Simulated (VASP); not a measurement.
# NaCl (Fm-3m) in VASP: a series of runs

The runs below take NaCl through relaxation of cell and atoms, vibrations by finite differences, with PBE.

Program: VASP 6.6.1. These are calculated values, not measurements. Logs are shortened: lines on timing, memory, paths and dates and some standing lists are left out, and cuts for length are marked.

## 1. Starting point

The structure is cubic, space group Fm-3m (No. 225). Conventional cell: a = 5.620 Å, b = 5.620 Å, c = 5.620 Å, α = 90.00°, β = 90.00°, γ = 90.00°. Na (site symmetry m-3m) has 6 Cl at 2.81 Å as nearest neighbours. Cl (site symmetry m-3m) has 6 Na at 2.81 Å as nearest neighbours.

## 2. Relaxation of cell and atoms, PBE, target pressure 6.66 GPa, at which the enthalpy is minimised

File INCAR:

```
SYSTEM = NaCl
PREC = Accurate ; ENCUT = 700
EDIFF = 1E-7 ; ISMEAR = 0
SIGMA = 0.02 ; LREAL = .False.
LASPH = .True. ; NELM = 80
ALGO = Fast ; ISIF = 3
LWAVE = .False. ; LCHARG = .False.
GGA = PE ; IBRION = 2
NSW = 80 ; EDIFFG = -0.002
PSTRESS = 66.6
```

File KPOINTS:

```
regular mesh
0
Gamma
  10 10 10
  0 0 0
```

File POSCAR:

```
NaCl
1.0
    0.0000000000      2.8100000000      2.8100000000
    2.8100000000      0.0000000000      2.8100000000
    2.8100000000      2.8100000000      0.0000000000
Na Cl
1 1
Direct
    0.0000000000      0.0000000000      0.0000000000
    0.5000000000      0.5000000000      0.5000000000
```

Potentials or basis: VASP PAW PBE potentials, release 64 (Na_pv, Cl).

Command:

```bash
> cat potpaw_PBE.64/Na_pv/POTCAR potpaw_PBE.64/Cl/POTCAR > POTCAR
> mpirun -np 1 vasp_std > vasp.out
```

OUTCAR:

```text
SYSTEM = NaCl
   PREC = Accurate
   ENCUT = 700
   EDIFF = 1E-7
   ISMEAR = 0
   LREAL = .False.
   LASPH = .True.
   NELM = 80
   ISIF = 3
   GGA = PE
   IBRION = 2
   NSW = 80
   EDIFFG = -0.002
   PSTRESS = 66.6

 ion  position               nearest neighbor table
   1  0.000  0.000  0.000-
   2  0.500  0.500  0.500-

  LATTYP: Found a face centered cubic cell.
 ALAT       =     5.6200000000

  Lattice vectors:

 A1 = (   0.0000000000,   2.8100000000,   2.8100000000)
 A2 = (   2.8100000000,   0.0000000000,   2.8100000000)
 A3 = (   2.8100000000,   2.8100000000,   0.0000000000)

Analysis of symmetry for initial positions (statically):
=====================================================================
 Subroutine PRICEL returns:
 Original cell was already a primitive cell.

 Routine SETGRP: Setting up the symmetry group for a
 face centered cubic supercell.

 Subroutine GETGRP returns: Found 48 space group operations
 (whereof 48 operations were pure point group operations)
 out of a pool of 48 trial point group operations.

The static configuration has the point symmetry O_h .

Analysis of symmetry for dynamics (positions and initial velocities):
=====================================================================
 Subroutine PRICEL returns:
 Original cell was already a primitive cell.

 Routine SETGRP: Setting up the symmetry group for a
 face centered cubic supercell.

 Subroutine GETGRP returns: Found 48 space group operations
 (whereof 48 operations were pure point group operations)
 out of a pool of 48 trial point group operations.

The dynamic configuration has the point symmetry O_h .

 Subroutine INISYM returns: Found 48 space group operations
 (whereof 48 operations are pure point group operations),
 and found     1 'primitive' translations

----------------------------------------------------------------------------------------

                                     Primitive cell

  volume of cell :      44.3761

  direct lattice vectors                    reciprocal lattice vectors
     0.000000000  2.810000000  2.810000000    -0.177935943  0.177935943  0.177935943
     2.810000000  0.000000000  2.810000000     0.177935943 -0.177935943  0.177935943
     2.810000000  2.810000000  0.000000000     0.177935943  0.177935943 -0.177935943

  length of vectors
     3.973940110  3.973940110  3.973940110     0.308194094  0.308194094  0.308194094

  position of ions in fractional coordinates (direct lattice)
     0.000000000  0.000000000  0.000000000
     0.500000000  0.500000000  0.500000000

  ion indices of the primitive-cell ions
   primitive index   ion index
[... 65 lines left out ...]
   PREC   = accura    normal or accurate (medium, high low for compatibility)
   ISTART =      0    job   : 0-new  1-cont  2-samecut
   ICHARG =      2    charge: 1-file 2-atom 10-const
   ISPIN  =      1    spin polarized calculation?
   LNONCOLLINEAR =      F non collinear calculations
   LSORBIT =      F    spin-orbit coupling
   LASPH  =      T    aspherical Exc in radial PAW
   ENCUT  =  700.0 eV  51.45 Ry    7.17 a.u.   8.57  8.57  8.57*2*pi/ulx,y,z
   NELM   =     80;   NELMIN=  2; NELMDL= -5     # of ELM steps
   EDIFF  = 0.1E-06   stopping-criterion for ELM
   LREAL  =      F    real-space projection
   EDIFFG = -.2E-02   stopping-criterion for IOM
   NSW    =     80    number of steps for IOM
   IBRION =      2    ionic relax: 0-MD 1-quasi-New 2-CG
   NFREE  =      1    steps in history (QN), initial steepest desc. (CG)
   ISIF   =      3    stress and relaxation
   ISYM   =      2    0-nonsym 1-usesym 2-fastsym
   POTIM  = 0.5000    time-step for ionic-motion
   TEBEG  =    0.0;   TEEND  =   0.0 temperature during run
   PSTRESS=   66.6 pullay stress
   NELECT =      14.0000    total number of electrons
   NUPDOWN=      -1.0000    fix difference up-down
   EMIN   =  10.00;   EMAX   =-10.00  energy-range for DOS
   EFERMI =   0.00;   METHOD = LEGACY
   ISMEAR =     0;   SIGMA  =   0.02  broadening in eV -4-tet -1-fermi 0-gaus
   EFERMI_NEDOS =   21; number of points for ismear=-14 and -15
   IALGO  =     68    algorithm
   IMIX   =      4    mixing-type and parameters
     AMIX     =   0.40;   BMIX     =  1.00
     AMIX_MAG =   1.60;   BMIX_MAG =  1.00
  volume/ion in A,a.u.               =      22.19       149.73
  Fermi-wavevector in a.u.,A,eV,Ry     =   1.114469  2.106040 16.898985  1.242040
  Thomas-Fermi vector in A             =   2.251064
   LORBIT       =      0    0 simple, 1 ext, 2 COOP (PROOUT), +10 PAW based schemes
   GGA     = PE    functional components
   LHFCALC =     F    Hartree Fock is set to
   AEXX    =    0.0000 exact exchange contribution
   IVDW    =     0    specifies the selected vdW correction
   LEPSILON=     F    determine dielectric tensor
   LRPA    =     F    only Hartree local field effects (RPA)
 conjugate gradient relaxation of ions
 non-spin polarized calculation
 RMM-DIIS sequential band-by-band and
 Gauss-broadening in eV      SIGMA  =   0.02
  energy-cutoff  :      700.00
  volume of cell :       44.38
 maximum number of plane-waves:      1892
 NGX is ok and might be reduce to    36
   NGX = 17   NGY = 17   NGZ = 17

--------------------------------------- Ionic step        1  -------------------------------------------

 number of electron      13.9999999 magnetization

 Free energy of the ion-electron system (eV)
  ---------------------------------------------------
  ext. energy  EPLUGINS =         0.00000000
  ---------------------------------------------------
  free energy    TOTEN  =        -6.77209211 eV

  energy without entropy =       -6.77209211  energy(sigma->0) =       -6.77209211

 E-fermi :  -0.4846     XC(G=0):  -8.2117

 val. band max:       -0.6699037729   @ k =   0.0000   0.0000   0.0000
 cond. band min:       4.4790594548   @ k =   0.0000   0.0000   0.0000
 fundamental gap:      5.1489632277
 Fermi energy:        -0.4846387407

 k-point     1 :       0.0000    0.0000    0.0000
  band No.  band energies     occupation
      1     -21.4679      2.00000
      2     -21.4679      2.00000
      3     -21.4679      2.00000
      4     -13.3524      2.00000
      5      -0.6699      2.00000
      6      -0.6699      2.00000
      7      -0.6699      2.00000
      8       4.4791      0.00000
      9      10.4616      0.00000
     10      10.4616      0.00000
     11      10.4616      0.00000
[... 473 lines left out ...]
--------------------------------------- Ionic step        5  -------------------------------------------

 number of electron      14.0000000 magnetization

 Free energy of the ion-electron system (eV)
  ---------------------------------------------------
  ext. energy  EPLUGINS =         0.00000000
  ---------------------------------------------------
  free energy    TOTEN  =        -6.64211398 eV

  energy without entropy =       -6.64211398  energy(sigma->0) =       -6.64211398

 E-fermi :   0.4104     XC(G=0):  -8.8453

 val. band max:        0.2614982345   @ k =   0.0000   0.0000   0.0000
 cond. band min:       6.0334636835   @ k =   0.0000   0.0000   0.0000
 fundamental gap:      5.7719654490
 Fermi energy:         0.4104365339

 k-point     1 :       0.0000    0.0000    0.0000
  band No.  band energies     occupation
      1     -20.3115      2.00000
      2     -20.3115      2.00000
      3     -20.3115      2.00000
      4     -12.8012      2.00000
      5       0.2615      2.00000
      6       0.2615      2.00000
      7       0.2615      2.00000
      8       6.0335      0.00000
      9      11.4990      0.00000
     10      11.4990      0.00000
     11      11.4990      0.00000
[... 355 lines left out ...]
  energy  without entropy=       -6.6421139831  energy(sigma->0) =       -6.64211398

  enthalpy is  TOTEN    =        -5.0437382363 eV   P V=        1.5983757469

 reached required accuracy - stopping structural energy minimisation
```

CONTCAR:

```text
NaCl
   1.00000000000000
     0.0000000000000000    2.6789323471807482    2.6789323471807482
     2.6789323471807482    0.0000000000000000    2.6789323471807482
     2.6789323471807482    2.6789323471807482   -0.0000000000000000
  Na              Cl
     1     1
Direct
     0.0000000000000000    0.0000000000000000    0.0000000000000000
     0.5000000000000000    0.5000000000000000    0.5000000000000000

  0.00000000E+00  0.00000000E+00  0.00000000E+00
  0.00000000E+00  0.00000000E+00  0.00000000E+00
```

It took 100 s on 1 thread of AMD EPYC 9R14 (Zen 4), shared host; peak memory 0.19 GiB.

Results:

```
Free energy                                            : -6.6421 eV
Relaxed volume                                         : 19.23 Å³/atom
Relaxed cell                                           : a = 3.789 Å, b = 3.789 Å, c = 3.789 Å, α = 60.00°, β = 60.00°, γ = 60.00°
Space group after relaxing (to 0.05 Å)                 : Fm-3m (No. 225)
Energy change on relaxing (the enthalpy is what falls) : +65.0 meV/atom
Ionic steps                                            : 5
Pressure after relaxing                                : 6.7 GPa
Band gap on the k mesh                                 : 5.77 eV, direct
```

The path:
```
step  energy change (eV)  largest force (eV/Å)  pressure (GPa)  volume (Å³)
   1              0.0000                0.0000            1.05        44.38
   2              0.0885                0.0000            5.27        39.57
   3              0.1268                0.0000            6.56        38.53
   4              0.1314                0.0000            6.71        38.42
   5              0.1300                0.0000            6.66        38.45
```

Final structure:
```
Na Cl
1.0
     0.00000    2.67893    2.67893
     2.67893    0.00000    2.67893
     2.67893    2.67893    0.00000
Na Cl
1 1
Cartesian
  0.0000 0.0000 0.0000
  2.6789 2.6789 2.6789
```

Caveat: the cell is relaxed towards a set pressure, so the enthalpy falls and the energy may rise.

## 3. Relaxation of cell and atoms, PBE, target pressure 6.66 GPa, at which the enthalpy is minimised

This run uses another cell than the first one, of 19.23 Å³/atom, 0.866 times its volume.

INCAR is that of step 2.

KPOINTS is that of step 2.

File POSCAR:

```
NaCl                                    
1.0
    0.0000000000      2.6789323472      2.6789323472
    2.6789323472      0.0000000000      2.6789323472
    2.6789323472      2.6789323472     -0.0000000000
  Na              Cl            
     1     1
Direct
     0.0000000000000000    0.0000000000000000    0.0000000000000000
     0.5000000000000000    0.5000000000000000    0.5000000000000000
```

Potentials or basis: VASP PAW PBE potentials, release 64 (Na_pv, Cl).

Command:

```bash
> cat potpaw_PBE.64/Na_pv/POTCAR potpaw_PBE.64/Cl/POTCAR > POTCAR
> mpirun -np 1 vasp_std > vasp.out
```

It took 50 s on 1 thread of AMD EPYC 9R14 (Zen 4), shared host; peak memory 0.18 GiB.

It converged, with:

```yaml
Free_energy: -6.6419 eV
Relaxed_volume: 19.23 Å³/atom
Relaxed_cell: a = 3.789 Å, b = 3.789 Å, c = 3.789 Å, α = 60.00°, β = 60.00°, γ = 60.00°
Space_group_after_relaxing_to_0.05_Å: Fm-3m (No. 225)
Energy_change_on_relaxing_the_enthalpy_is_what_falls: -0.2 meV/atom
Ionic_steps: 3
Pressure_after_relaxing: 6.7 GPa
Band_gap_on_the_k_mesh: 5.77 eV, direct
```

Step by step:
```tsv
step	energy change (eV)	largest force (eV/Å)	pressure (GPa)	volume (Å³)
1	0.0000	0.0000	6.70	38.45
2	-0.0012	0.0000	6.62	38.48
3	-0.0004	0.0000	6.66	38.46
```

Final structure:
```xyz
2
Lattice="0.0000 2.6792 2.6792 2.6792 0.0000 2.6792 2.6792 2.6792 0.0000" Properties=species:S:1:pos:R:3 pbc="T T T"
Na    0.0000    0.0000    0.0000
Cl    2.6792    2.6792    2.6792
```

Levels at points of the mesh, in eV from the valence-band top:
```
           k point  band 4  band 5  band 6  band 7  band 8  band 9  band 10  band 11
(0.00, 0.00, 0.00)  -13.06    0.00    0.00    0.00    5.77   11.24    11.24    11.24
(0.50, 0.00, 0.00)  -12.53   -2.44   -0.36   -0.36    7.53   11.33    11.33    11.95
(0.50, 0.50, 0.00)  -12.48   -2.10   -0.76   -0.76    7.89    7.98    12.48    15.82
```

Caveat: the cell is relaxed towards a set pressure, so the enthalpy falls and the energy may rise.

## 4. Vibrations by finite differences, PBE

This run uses another cell than the first one, of 19.23 Å³/atom, 0.867 times its volume.

File INCAR:

```
  PREC = Accurate
  ENCUT = 700
  EDIFF = 1E-8
  ISMEAR = 0
  SIGMA = 0.02
  LREAL = False
  LASPH = True
  NELM = 80
  ALGO = Fast
  ISIF = 3
  LWAVE = False
  LCHARG = False
  GGA = PE
  IBRION = 6
  NFREE = 2
  POTIM = 0.015
  NSW = 1
```

File KPOINTS:

```
Automatic mesh
0
Gamma
  10 10 10
```

File POSCAR:

```
NaCl                                    
1.0
    0.0000000000      2.6791625080      2.6791625080
    2.6791625080      0.0000000000      2.6791625080
    2.6791625080      2.6791625080      0.0000000000
  Na              Cl            
     1     1
Direct
     0.0000000000000000    0.0000000000000000    0.0000000000000000
     0.5000000000000000    0.5000000000000000    0.5000000000000000
```

Potentials or basis: VASP PAW PBE potentials, release 64 (Na_pv, Cl).

Command:

```bash
> cat potpaw_PBE.64/Na_pv/POTCAR potpaw_PBE.64/Cl/POTCAR > POTCAR
> mpirun -np 1 vasp_std > vasp.out
```

OUTCAR:

```text
PREC = Accurate
   ENCUT = 700
   EDIFF = 1E-8
   ISMEAR = 0
   LREAL = False
   LASPH = True
   NELM = 80
   ISIF = 3
   GGA = PE
   IBRION = 6
   NFREE = 2
   POTIM = 0.015
   NSW = 1

 ion  position               nearest neighbor table
   1  0.000  0.000  0.000-   2 2.68   2 2.68   2 2.68   2 2.68   2 2.68   2 2.68
   2  0.500  0.500  0.500-   1 2.68   1 2.68   1 2.68   1 2.68   1 2.68   1 2.68

  LATTYP: Found a face centered cubic cell.
 ALAT       =     5.3583250160

  Lattice vectors:

 A1 = (   0.0000000000,   2.6791625080,   2.6791625080)
 A2 = (   2.6791625080,   0.0000000000,   2.6791625080)
 A3 = (   2.6791625080,   2.6791625080,   0.0000000000)

Analysis of symmetry for initial positions (statically):
=====================================================================
 Subroutine PRICEL returns:
 Original cell was already a primitive cell.

 Routine SETGRP: Setting up the symmetry group for a
 face centered cubic supercell.

 Subroutine GETGRP returns: Found 48 space group operations
 (whereof 48 operations were pure point group operations)
 out of a pool of 48 trial point group operations.

The static configuration has the point symmetry O_h .

Analysis of symmetry for dynamics (positions and initial velocities):
=====================================================================
 Subroutine PRICEL returns:
 Original cell was already a primitive cell.
[... 705 lines left out ...]
  in kB       66.7230500     66.5458830     66.5458830     -0.0000000      0.0000000      0.0000000
  external PRESSURE =      66.6049387 kB  Pullay stress =       0.0000000 kB
[... 17 lines left out ...]
  FREE ENERGIE OF THE ION-ELECTRON SYSTEM (eV)
  ---------------------------------------------------
  free  energy   TOTEN  =        -6.6416155648 eV

  energy  without entropy=       -6.6416155648  energy(sigma->0) =       -6.64161556

 INTERNAL STRAIN TENSORS FROM STRAINED CELLS
 ============================================

 INTERNAL STRAIN TENSOR FOR ION    1 for displacements in x,y,z  (eV/Angst):
          X           Y           Z          XY          YZ          ZX
  --------------------------------------------------------------------------------
  x     0.00000    -0.00000     0.00000     0.00000    -0.00000     0.00000
  y    -0.00000     0.00000    -0.00000     0.00000    -0.00000    -0.00000
  z     0.00000     0.00000    -0.00000     0.00000    -0.00000     0.00000

 INTERNAL STRAIN TENSORS FROM DISPLACED ATOMS
 ============================================

 INTERNAL STRAIN TENSOR FOR ION    1 for displacements in x,y,z  (eV/Angst):
          X           Y           Z          XY          YZ          ZX
  --------------------------------------------------------------------------------
  x     0.00000     0.00000     0.00000     0.00000     0.00000     0.00000
  y     0.00000     0.00000     0.00000     0.00000     0.00000     0.00000
  z     0.00000     0.00000     0.00000     0.00000     0.00000     0.00000

 INTERNAL STRAIN TENSOR FOR ION    2 for displacements in x,y,z  (eV/Angst):
          X           Y           Z          XY          YZ          ZX
  --------------------------------------------------------------------------------
  x     0.00000     0.00000     0.00000     0.00000     0.00000     0.00000
  y     0.00000     0.00000     0.00000     0.00000     0.00000     0.00000
  z     0.00000     0.00000     0.00000     0.00000     0.00000     0.00000

 Eigenvectors and eigenvalues of the dynamical matrix
 ----------------------------------------------------

   1 f  =    6.936905 THz    43.585861 2PiTHz  231.390254 cm-1    28.688722 meV
             X         Y         Z           dx          dy          dz
      0.000000  0.000000  0.000000     0.000000    0.779051    0.000000
      2.679163  2.679163  2.679163     0.000000   -0.626960    0.000000
[... 21 lines left out ...]
   6 f/i=    0.002098 THz     0.013182 2PiTHz    0.069981 cm-1     0.008677 meV
             X         Y         Z           dx          dy          dz
      0.000000  0.000000  0.000000     0.000000    0.000000   -0.626960
      2.679163  2.679163  2.679163     0.000000    0.000000   -0.779051

--------------------------------------------------------------------------------------------------------

 ELASTIC MODULI CONTR FROM IONIC RELAXATION (kBar)
 Direction    XX          YY          ZZ          XY          YZ          ZX
 --------------------------------------------------------------------------------
 XX           0.0000      0.0000      0.0000      0.0000      0.0000      0.0000
 YY           0.0000      0.0000      0.0000      0.0000      0.0000      0.0000
 ZZ           0.0000      0.0000      0.0000      0.0000      0.0000      0.0000
 XY           0.0000      0.0000      0.0000      0.0000      0.0000      0.0000
 YZ           0.0000      0.0000      0.0000      0.0000      0.0000      0.0000
 ZX           0.0000      0.0000      0.0000      0.0000      0.0000      0.0000
 --------------------------------------------------------------------------------

 TOTAL ELASTIC MODULI (kBar)
 Direction    XX          YY          ZZ          XY          YZ          ZX
 --------------------------------------------------------------------------------
 XX        1061.4577    148.6078    148.6078     -0.0000      0.0000      0.0000
 YY         148.6078   1061.4577    148.6078      0.0000      0.0000      0.0000
 ZZ         148.6078    148.6078   1061.4577      0.0000      0.0000     -0.0000
 XY          -0.0000      0.0000      0.0000    129.7237      0.0000     -0.0000
 YZ           0.0000      0.0000      0.0000      0.0000    129.7237      0.0000
 ZX           0.0000      0.0000     -0.0000     -0.0000      0.0000    129.7237
 --------------------------------------------------------------------------------
```

Note on the elastic table: the cell is under a pressure of 6.7 GPa, the mean of the first three numbers on the first "in kB" line of OUTCAR. That line isn't among those quoted here. With IBRION = 6, VASP's tables follow a convention in which the nine constants of the upper-left block (C11, C12, …, C33) lack the cell's pressure, while stability, moduli and sound speeds follow from the slopes of stress against strain, which include it. So 6.7 GPa (66.6 kBar) has to be added to those nine, and the others, such as C44, stay as they are. That makes C11 112.8 GPa in place of 106.1, and the Voigt bulk modulus 51.9 GPa in place of 45.3.

stdout:

```text
POSCAR found type information on POSCAR NaCl
 POSCAR found :  2 types and       2 ions
 scaLAPACK will be used
 LDA part: xc-table for (Slater+PW92), standard interpolation
 POSCAR, INCAR and KPOINTS ok, starting setup
 FFT: planning ... GRIDC
 FFT: planning ... GRID_SOFT
 FFT: planning ... GRID
 WAVECAR not read
 entering main loop
 Found     2 degrees of freedom:
 Adding 6 more for cell shape distortion
 Finite differences POTIM= 0.01500 DOF=   8
 bond charge predicted
 Finite differences progress:
 bond charge predicted
 Finite differences progress:
 bond charge predicted
 Finite differences progress:
 bond charge predicted
 Finite differences progress:
 bond charge predicted
 Finite differences progress:
 bond charge predicted
 Finite differences progress:
 bond charge predicted
 Finite differences progress:
 bond charge predicted
 Finite differences progress:
 bond charge predicted
 Finite differences progress:
 bond charge predicted
 Finite differences progress:
 bond charge predicted
 Finite differences progress:
 bond charge predicted
 Finite differences progress:
 bond charge predicted
 Finite differences progress:
 bond charge predicted
 Finite differences progress:
 bond charge predicted
 Finite differences progress:
 bond charge predicted
 Finite differences progress:
```

Run time: 22 min. Hardware: 1 thread of AMD EPYC 9R14 (Zen 4), shared host; peak memory 0.41 GiB.

The run converged, but a check on its numbers failed (symmetry, net force, bounds or a known fault of this set-up), so they aren't taken as properties of the crystal.
